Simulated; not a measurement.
input.yaml

```yaml
crystal:
  lattice:
    - [2.2531874726, 0.0, 0.0]
    - [0.0, 2.2531874726, 0.0]
    - [0.0, 0.0, 2.2531874726]
  atoms:
    - { symbol: Mn, position: [0.0, 0.0, 0.0] }
hamiltonian:
  xc: pbesol
  pseudopotentials:
    kind: paw
    paw:
      Mn: "pseudopotentials/Mn.paw"
basis:
  ecutwfc: 420
  fft_grid_basis: typed
kpoints:
  mp_grid: { grid: [23, 23, 23], shift: [0, 0, 0] }
magnetization:
  spin_polarized: false
scf:
  occupations: { method: fermi_dirac, width: 0.1 }
```

Output

```
Warning: the record states the generating functional pbe (its physics header spells it `PBE`), which answers neither for hamiltonian.xc's functional nor for the pbesol family's — results may be inconsistent (PPs are generated against a specific XC)
Engine: dft, x86_64-unknown-linux-gnu
Pseudopotentials: kind: paw
Pseudopotential: Mn, paw, valence charge 15, recommended cutoff 420 eV (normal) 
Functional definition: PBEsol
  exchange = pbesol_x
  correlation = pbesol_c
Crystal: 1 atoms, lattice volume = 11.439 Å³
Basis set: ecut = 420 eV, 251 PW (Γ)
Bands: 12, of which v1, the nominal top of the filled ones, is band 8 counted from 1 (7 counted from 0)
Symmetry: 48 space group operations
Space group: Pm-3m (ITA 221), of the structure as read, at distance tolerance 2.3e-5 Å
k-points: 364 of 12167
Non-local potential: Mn, projectors of the file, l = 0: 3, l = 1: 2, l = 2: 3, l = 3: 1
PAW form: soft (Blöchl's): semilocal exchange-correlation on the pseudo side does not see the compensation charge
PAW frozen core: Mn, regenerated for the run's functional, and the local potential with it (the file was generated under x = pbe(κ = 0.804, μ = 0.2195149727645171), c = pbe(β = 0.06672455060314922))
PAW one-centre angular grid: Mn, 590 points (default); XC on 64 Gauss nodes
Initial density: superposition of atomic densities (neutral atoms: chi_scale 0, normalization atom), corrected by the library's trained network
Initial wavefunctions: pseudopotential atomic-orbital guess
Functional: x = pbesol(κ = 0.804, μ = 0.12345679012345678), c = pbesol(β = 0.046)
SCF iter   1: F=—  HF=-3867.853207 eV  |F-HF|=—  |Δ(HF+E_count)|=         —  Δρ=1.53e-2  dr2=1.54e-2  ethr=1.77e-3  ⟨swp⟩=4.0  Hψ=20779  notcnv=0
SCF iter   2: F=—  HF=-3867.849562 eV  |F-HF|=—  |Δ(HF+E_count)|=   3.64e-3  Δρ=1.36e-3  dr2=5.83e-5  ethr=1.03e-4  ⟨swp⟩=2.8  Hψ=10192  notcnv=0  defer=2
SCF iter   3: F=—  HF=-3867.849512 eV  |F-HF|=—  |Δ(HF+E_count)|=   5.05e-5  Δρ=7.20e-4  dr2=1.46e-5  ethr=3.88e-7  ⟨swp⟩=2.0  Hψ=7191  notcnv=0  defer=2
SCF iter   4: F=—  HF=-3867.849539 eV  |F-HF|=—  |Δ(HF+E_count)|=   2.68e-5  Δρ=2.04e-4  dr2=2.96e-6  ethr=9.70e-8  ⟨swp⟩=2.0  Hψ=7266  notcnv=0  defer=2
iter 5 did not close the SCF: its close was put off for the readings that it lacked (scf_convergence_deferred on its scf_iter line)
SCF iter   5: F=-3867.849540 eV  HF=-3867.849540 eV  |F-HF|=2.59e-8  |Δ(HF+E_count)|=   1.60e-6  Δρ=2.24e-5  dr2=3.49e-8  ethr=1.97e-8  ⟨swp⟩=2.1  Hψ=5593  notcnv=0  defer=2
SCF iter   6: F=-3867.849540 eV  HF=-3867.849540 eV  |F-HF|=6.39e-10  |Δ(HF+E_count)|=   3.98e-9  Δρ=3.57e-6  dr2=9.10e-10  ethr=2.32e-10  ⟨swp⟩=1.3  Hψ=11949  notcnv=0
SCF 1 converged in 6 iterations: F = -3867.849540 eV  dr2 = 9.10e-10
SCF converged after 6 iterations
Free energy (F): -3867.849540 eV
Harris-Foulkes:  -3867.849540 eV  (|F-HF|=6.39e-10)
Internal energy: -3867.792550 eV  (E = F + TS)
E sigma→0 (E₀):  -3867.821045 eV
Entropy (-TS):   -0.056990 eV (-56.990 meV/atom)
Fermi energy:    19.057496 eV
--- Per-component energies (eV) ---
  E_band       = -177.271393
  E_kinetic    = 310.922297
  E_local      = -1707.212825  (includes V_loc(G=0)·N_el)
  E_nonlocal   = 241.323593
  E_hartree    = 710.868101
  E_xc         = -114.698443
  E_vxc        = -147.551303  (∫ρ·V_xc dr)
  E_paw        = -1269.250876  (= ΣΔE_a)
  E_vpaw       = -296.490992  (= ΣTr[D̂ρ^β])
  E_aug_tail   = -0.000009  (compensation charges beyond the density's cutoff)
  E_ewald      = -2039.914038
  E_core_change = 0.169650  (= ΣΔE_core)
  E_smearing   = -0.056990  (= −TS)
  E_closure    = 0.000000  (closes the sum)
  Σ components = -3867.849540   (vs F -3867.849540, Δ=0.00e0)
```

Cost: the run behind this took 1.3 s of wall time on 2 threads (processor not recorded). The program was a development build.
